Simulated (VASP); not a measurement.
# ZrO2 (Fm-3m) in VASP: further runs

One crystal, ZrO2, is run at these levels: PBE, HSE06, r2SCAN; tasks: band structure.

Program: VASP 6.6.1. These are calculated values, not measurements. Logs are shortened: lines on timing, memory, paths and dates and some standing lists are left out, and cuts for length are marked.

**1. Starting point**

It takes space group Fm-3m (No. 225, cubic). Conventional cell: a = 5.117 Å, b = 5.117 Å, c = 5.117 Å, α = 90.00°, β = 90.00°, γ = 90.00°. Zr (site symmetry m-3m) has 8 O at 2.22 Å as nearest neighbours. Around O (site symmetry -43m) lie 4 Zr at 2.22 Å.

The cell was built by a generator and needn't be a form met in nature.

**2. Band structure, PBE**

Contents of POSCAR:

```
ZrO2                                    
1.0
   -0.0000000000      2.5585688976      2.5585688976
    2.5585688976     -0.0000000000      2.5585688976
    2.5585688976      2.5585688976     -0.0000000000
  Zr              O             
     1     2
Direct
     0.0000000000000000    0.0000000000000000    0.0000000000000000
     0.2500000000000000    0.2500000000000000    0.2500000000000000
     0.7500000000000000    0.7500000000000000    0.7500000000000000
```

Contents of INCAR.step1:

```
PREC = Accurate
ENCUT = 520
EDIFF = 1E-6
ISMEAR = 0
SIGMA = 0.02
LREAL = F
LASPH = T
NELM = 60
ALGO = Normal
ISIF = 2
LWAVE = F
LCHARG = T
LMAXMIX = 4
GGA = PE
NBANDS = 19
```

Contents of KPOINTS.step1:

```
regular mesh
0
Gamma
  10 10 10
```

Contents of INCAR.step2:

```
PREC = Accurate
ENCUT = 520
EDIFF = 1E-6
ISMEAR = 0
SIGMA = 0.05
LREAL = F
LASPH = T
NELM = 60
ALGO = Normal
ISIF = 2
LWAVE = F
LCHARG = F
LMAXMIX = 4
GGA = PE
NBANDS = 19
ICHARG = 11
```

Contents of KPOINTS.step2:

```
path GXWKGLUWLK,UX
15
line-mode
reciprocal
 0.0000000000  0.0000000000  0.0000000000  G
 0.5000000000  0.0000000000  0.5000000000  X

 0.5000000000  0.0000000000  0.5000000000  X
 0.5000000000  0.2500000000  0.7500000000  W

 0.5000000000  0.2500000000  0.7500000000  W
 0.3750000000  0.3750000000  0.7500000000  K

 0.3750000000  0.3750000000  0.7500000000  K
 0.0000000000  0.0000000000  0.0000000000  G

 0.0000000000  0.0000000000  0.0000000000  G
 0.5000000000  0.5000000000  0.5000000000  L

 0.5000000000  0.5000000000  0.5000000000  L
 0.6250000000  0.2500000000  0.6250000000  U

 0.6250000000  0.2500000000  0.6250000000  U
 0.5000000000  0.2500000000  0.7500000000  W

 0.5000000000  0.2500000000  0.7500000000  W
 0.5000000000  0.5000000000  0.5000000000  L

 0.5000000000  0.5000000000  0.5000000000  L
 0.3750000000  0.3750000000  0.7500000000  K

 0.6250000000  0.2500000000  0.6250000000  U
 0.5000000000  0.0000000000  0.5000000000  X
```

Potentials or basis: VASP PAW PBE potentials, release 64 (Zr_sv, O).

The run is started by

```
$ cat potpaw_PBE.64/Zr_sv/POTCAR potpaw_PBE.64/O/POTCAR > POTCAR
$ cp INCAR.step1 INCAR
$ cp KPOINTS.step1 KPOINTS
$ mpirun -np 1 vasp_std > vasp.out
$ cp INCAR.step2 INCAR
$ cp KPOINTS.step2 KPOINTS
$ mpirun -np 1 vasp_std > vasp.out
```

OUTCAR:

```text
PREC = Accurate
   ENCUT = 520
   EDIFF = 1E-6
   ISMEAR = 0
   LREAL = F
   LASPH = T
   NELM = 60
   ISIF = 2
   GGA = PE
   ICHARG = 11

 ion  position               nearest neighbor table
   1  0.000  0.000  0.000-   3 2.22   3 2.22   3 2.22   2 2.22   3 2.22   2 2.22   2 2.22   2 2.22

   2  0.250  0.250  0.250-   1 2.22   1 2.22   1 2.22   1 2.22
   3  0.750  0.750  0.750-   1 2.22   1 2.22   1 2.22   1 2.22

  LATTYP: Found a face centered cubic cell.
 ALAT       =     5.1171377952

  Lattice vectors:

 A1 = (   0.0000000000,   2.5585688976,   2.5585688976)
 A2 = (   2.5585688976,   0.0000000000,   2.5585688976)
 A3 = (   2.5585688976,   2.5585688976,   0.0000000000)

Analysis of symmetry for initial positions (statically):
=====================================================================
 Subroutine PRICEL returns:
 Original cell was already a primitive cell.

 Routine SETGRP: Setting up the symmetry group for a
 face centered cubic supercell.

 Subroutine GETGRP returns: Found 48 space group operations
 (whereof 48 operations were pure point group operations)
 out of a pool of 48 trial point group operations.

The static configuration has the point symmetry O_h .

Analysis of symmetry for dynamics (positions and initial velocities):
=====================================================================
 Subroutine PRICEL returns:
 Original cell was already a primitive cell.

 Routine SETGRP: Setting up the symmetry group for a
 face centered cubic supercell.

 Subroutine GETGRP returns: Found 48 space group operations
 (whereof 48 operations were pure point group operations)
 out of a pool of 48 trial point group operations.

The dynamic configuration has the point symmetry O_h .

 Subroutine INISYM returns: Found 48 space group operations
 (whereof 48 operations are pure point group operations),
 and found     1 'primitive' translations

----------------------------------------------------------------------------------------

                                     Primitive cell

  volume of cell :      33.4982

  direct lattice vectors                    reciprocal lattice vectors
     0.000000000  2.558568898  2.558568898    -0.195421746  0.195421746  0.195421746
     2.558568898  0.000000000  2.558568898     0.195421746 -0.195421746  0.195421746
     2.558568898  2.558568898  0.000000000     0.195421746  0.195421746 -0.195421746

  length of vectors
     3.618362835  3.618362835  3.618362835     0.338480392  0.338480392  0.338480392

  position of ions in fractional coordinates (direct lattice)
     0.000000000  0.000000000  0.000000000
     0.250000000  0.250000000  0.250000000
     0.750000000  0.750000000  0.750000000

  ion indices of the primitive-cell ions
   primitive index   ion index
                 1           1
                 2           2
                 3           3

----------------------------------------------------------------------------------------

 KPOINTS: path GXWKGLUWLK,UX

Interpolating k-points between supplied coordinates.

 Line segments in fractional coordinates (reciprocal lattice):
    0.000000  0.000000  0.000000  ...  0.500000  0.000000  0.500000
    0.500000  0.000000  0.500000  ...  0.500000  0.250000  0.750000
    0.500000  0.250000  0.750000  ...  0.375000  0.375000  0.750000
    0.375000  0.375000  0.750000  ...  0.000000  0.000000  0.000000
    0.000000  0.000000  0.000000  ...  0.500000  0.500000  0.500000
    0.500000  0.500000  0.500000  ...  0.625000  0.250000  0.625000
    0.625000  0.250000  0.625000  ...  0.500000  0.250000  0.750000
    0.500000  0.250000  0.750000  ...  0.500000  0.500000  0.500000
    0.500000  0.500000  0.500000  ...  0.375000  0.375000  0.750000
    0.625000  0.250000  0.625000  ...  0.500000  0.000000  0.500000

 Generated    15 points on each line segment, for a total of    150 k-points:

 Following reciprocal coordinates:
            Coordinates               Weight
  0.000000  0.000000  0.000000      0.006667
  0.035714  0.000000  0.035714      0.006667
  0.071429  0.000000  0.071429      0.006667
  0.107143  0.000000  0.107143      0.006667
  0.142857  0.000000  0.142857      0.006667
  0.178571  0.000000  0.178571      0.006667
[... 16 lines left out ...]
  0.500000  0.125000  0.625000      0.006667
  0.500000  0.142857  0.642857      0.006667
 [... further k-points ...]
   k-points           NKPTS =    150   k-points in BZ     NKDIM =    150   number of bands    NBANDS=     19
   number of dos      NEDOS =    301   number of ions     NIONS =      3
   total plane-waves  NPLWV =  21952
   dimension x,y,z NGX =    28 NGY =   28 NGZ =   28
   dimension x,y,z NGXF=    56 NGYF=   56 NGZF=   56
   ions per type =               1   2
   NGX,Y,Z   is equivalent  to a cutoff of  12.86, 12.86, 12.86 a.u.
   NGXF,Y,Z  is equivalent  to a cutoff of  25.73, 25.73, 25.73 a.u.
 SYSTEM =  unknown system
   PREC   = accura    normal or accurate (medium, high low for compatibility)
   ISTART =      0    job   : 0-new  1-cont  2-samecut
   ICHARG =     11    charge: 1-file 2-atom 10-const
   ISPIN  =      1    spin polarized calculation?
   LNONCOLLINEAR =      F non collinear calculations
   LSORBIT =      F    spin-orbit coupling
   LASPH  =      T    aspherical Exc in radial PAW
   ENCUT  =  520.0 eV  38.22 Ry    6.18 a.u.   6.73  6.73  6.73*2*pi/ulx,y,z
   NELM   =     60;   NELMIN=  2; NELMDL=  0     # of ELM steps
   EDIFF  = 0.1E-05   stopping-criterion for ELM
   LREAL  =      F    real-space projection
   EDIFFG = 0.1E-04   stopping-criterion for IOM
   NSW    =      0    number of steps for IOM
   IBRION =     -1    ionic relax: 0-MD 1-quasi-New 2-CG
   NFREE  =      0    steps in history (QN), initial steepest desc. (CG)
   ISIF   =      2    stress and relaxation
   ISYM   =      2    0-nonsym 1-usesym 2-fastsym
   POTIM  = 0.5000    time-step for ionic-motion
   TEBEG  =    0.0;   TEEND  =   0.0 temperature during run
   PSTRESS=    0.0 pullay stress
   NELECT =      24.0000    total number of electrons
   NUPDOWN=      -1.0000    fix difference up-down
   EMIN   =  10.00;   EMAX   =-10.00  energy-range for DOS
   EFERMI =   0.00;   METHOD = LEGACY
   ISMEAR =     0;   SIGMA  =   0.05  broadening in eV -4-tet -1-fermi 0-gaus
   EFERMI_NEDOS =   21; number of points for ismear=-14 and -15
   IALGO  =     38    algorithm
   IMIX   =      4    mixing-type and parameters
     AMIX     =   0.40;   BMIX     =  1.00
     AMIX_MAG =   1.60;   BMIX_MAG =  1.00
  volume/ion in A,a.u.               =      11.17        75.35
  Fermi-wavevector in a.u.,A,eV,Ry     =   1.464889  2.768239 29.196750  2.145901
  Thomas-Fermi vector in A             =   2.580812
   LORBIT       =      0    0 simple, 1 ext, 2 COOP (PROOUT), +10 PAW based schemes
   GGA     = PE    functional components
   LHFCALC =     F    Hartree Fock is set to
   AEXX    =    0.0000 exact exchange contribution
   IVDW    =     0    specifies the selected vdW correction
   LEPSILON=     F    determine dielectric tensor
   LRPA    =     F    only Hartree local field effects (RPA)
 non-spin polarized calculation
 Gauss-broadening in eV      SIGMA  =   0.05
  energy-cutoff  :      520.00
  volume of cell :       33.50
 maximum number of plane-waves:       934
 NGX is ok and might be reduce to    28

 number of electron      23.9999992 magnetization

 Free energy of the ion-electron system (eV)
  ---------------------------------------------------
  ext. energy  EPLUGINS =         0.00000000
  ---------------------------------------------------
  free energy    TOTEN  =       -27.98683714 eV

  energy without entropy =      -27.98683714  energy(sigma->0) =      -27.98683714

 E-fermi :   7.3052     XC(G=0): -11.6972

 val. band max:        7.0441714614   @ k =   0.5000   0.0000   0.5000
 cond. band min:      10.3527173298   @ k =   0.0000   0.0000   0.0000
 fundamental gap:      3.3085458683
 Fermi energy:         7.3051550931

 k-point     1 :       0.0000    0.0000    0.0000
  band No.  band energies     occupation
      1     -41.1197      2.00000
      2     -18.9376      2.00000
      3     -18.9376      2.00000
      4     -18.9376      2.00000
      5     -11.0763      2.00000
      6      -8.5766      2.00000
[... 11 lines left out ...]
     18      16.2196      0.00000
     19      21.2997      0.00000

 k-point     2 :       0.0357    0.0000    0.0357
  band No.  band energies     occupation
      1     -41.1190      2.00000
      2     -18.9477      2.00000
      3     -18.9397      2.00000
      4     -18.9397      2.00000
      5     -11.0522      2.00000
      6      -8.5949      2.00000
[... 11 lines left out ...]
     18      16.1953      0.00000
     19      21.2641      0.00000

 k-point     3 :       0.0714    0.0000    0.0714
  band No.  band energies     occupation
      1     -41.1169      2.00000
      2     -18.9770      2.00000
      3     -18.9458      2.00000
      4     -18.9458      2.00000
      5     -10.9813      2.00000
      6      -8.6476      2.00000
[... 11 lines left out ...]
     18      16.1230      0.00000
     19      21.1731      0.00000

 k-point     4 :       0.1071    0.0000    0.1071
  band No.  band energies     occupation
      1     -41.1135      2.00000
      2     -19.0234      2.00000
      3     -18.9555      2.00000
      4     -18.9555      2.00000
      5     -10.8668      2.00000
      6      -8.7302      2.00000
[... 407 lines left out ...]
     18      19.9302      0.00000
     19      20.9435      0.00000

 k-point    23 :       0.5000    0.1250    0.6250
  band No.  band energies     occupation
      1     -41.0626      2.00000
      2     -19.5515      2.00000
      3     -19.1819      2.00000
      4     -19.1016      2.00000
      5      -9.6392      2.00000
      6      -9.1450      2.00000
[... 11 lines left out ...]
     18      19.7889      0.00000
     19      21.1459      0.00000

 k-point    24 :       0.5000    0.1429    0.6429
  band No.  band energies     occupation
      1     -41.0626      2.00000
      2     -19.5308      2.00000
      3     -19.2049      2.00000
      4     -19.1020      2.00000
      5      -9.6084      2.00000
      6      -9.1727      2.00000
[... 11 lines left out ...]
     18      19.6588      0.00000
     19      21.3654      0.00000

 [... further k-points ...]

------------------------ aborting loop because EDIFF is reached ----------------------------------------

  FORCE on cell =-STRESS in cart. coord.  units (eV):
  Direction    XX          YY          ZZ          XY          YZ          ZX
  --------------------------------------------------------------------------------------
  -------------------------------------------------------------------------------------
  Total        1.8770545      1.8770545      1.8770545      0.0000000      0.0000000     -0.0000000
  in kB       89.7772149     89.7772149     89.7772149      0.0000000      0.0000000     -0.0000000
  external PRESSURE =      89.7772149 kB  Pullay stress =       0.0000000 kB

 VOLUME and BASIS-vectors are now :
 -----------------------------------------------------------------------------
  energy-cutoff  :      520.00
  volume of cell :       33.50
      direct lattice vectors                 reciprocal lattice vectors
     0.000000000  2.558568898  2.558568898    -0.195421746  0.195421746  0.195421746
     2.558568898  0.000000000  2.558568898     0.195421746 -0.195421746  0.195421746
     2.558568898  2.558568898  0.000000000     0.195421746  0.195421746 -0.195421746

 POSITION                                       TOTAL-FORCE (eV/Angst)
 -----------------------------------------------------------------------------------
      0.00000      0.00000      0.00000         0.000000      0.000000     -0.000000
      1.27928      1.27928      1.27928        -0.000000     -0.000000      0.000000
      3.83785      3.83785      3.83785        -0.000000      0.000000     -0.000000
 -----------------------------------------------------------------------------------
    total drift:                               -0.000000     -0.000000      0.000000

  FREE ENERGIE OF THE ION-ELECTRON SYSTEM (eV)
  ---------------------------------------------------
  free  energy   TOTEN  =       -27.9868371420 eV

  energy  without entropy=      -27.9868371420  energy(sigma->0) =      -27.98683714
```

Wall time 38 s (1 thread of Intel Xeon 6975P-C (Granite Rapids), shared host); peak memory 0.21 GiB.

What came out:

```yaml
Band_gap_on_the_k_mesh: 3.31 eV, indirect (least direct gap 3.74 eV)
Band_gap_along_the_path: 3.31 eV, indirect (least direct gap 3.74 eV)
```

Levels at the corners of the path, in eV from the valence-band top:
```csv
point,band 9,band 10,band 11,band 12,band 13,band 14,band 15,band 16
Γ,-5.14,-0.53,-0.53,-0.53,3.31,3.31,6.46,9.18
X,-3.12,-1.49,-1.49,0.00,3.74,4.65,5.69,7.14
X,-3.12,-1.49,-1.49,0.00,3.74,4.65,5.69,7.14
W,-2.35,-2.35,-1.36,-0.20,4.37,4.50,6.15,6.15
W,-2.35,-2.35,-1.36,-0.20,4.37,4.50,6.15,6.15
K,-3.04,-2.17,-1.20,-0.33,3.96,4.66,6.02,6.56
K,-3.04,-2.17,-1.20,-0.33,3.96,4.66,6.02,6.56
Γ,-5.14,-0.53,-0.53,-0.53,3.31,3.31,6.46,9.18
Γ,-5.14,-0.53,-0.53,-0.53,3.31,3.31,6.46,9.18
L,-2.50,-2.46,-1.63,-1.63,3.93,3.93,5.94,8.29
L,-2.50,-2.46,-1.63,-1.63,3.93,3.93,5.94,8.29
U,-3.04,-2.17,-1.20,-0.33,3.96,4.66,6.02,6.56
U,-3.04,-2.17,-1.20,-0.33,3.96,4.66,6.02,6.56
W,-2.35,-2.35,-1.36,-0.20,4.37,4.50,6.15,6.15
W,-2.35,-2.35,-1.36,-0.20,4.37,4.50,6.15,6.15
L,-2.50,-2.46,-1.63,-1.63,3.93,3.93,5.94,8.29
L,-2.50,-2.46,-1.63,-1.63,3.93,3.93,5.94,8.29
K,-3.04,-2.17,-1.20,-0.33,3.96,4.66,6.02,6.56
U,-3.04,-2.17,-1.20,-0.33,3.96,4.66,6.02,6.56
X,-3.12,-1.49,-1.49,0.00,3.74,4.65,5.69,7.14
```

Caveat: the log is that of the step along the path at fixed density, whose energy, stress, charges and moments have no meaning.

[end of part 1 of 2]
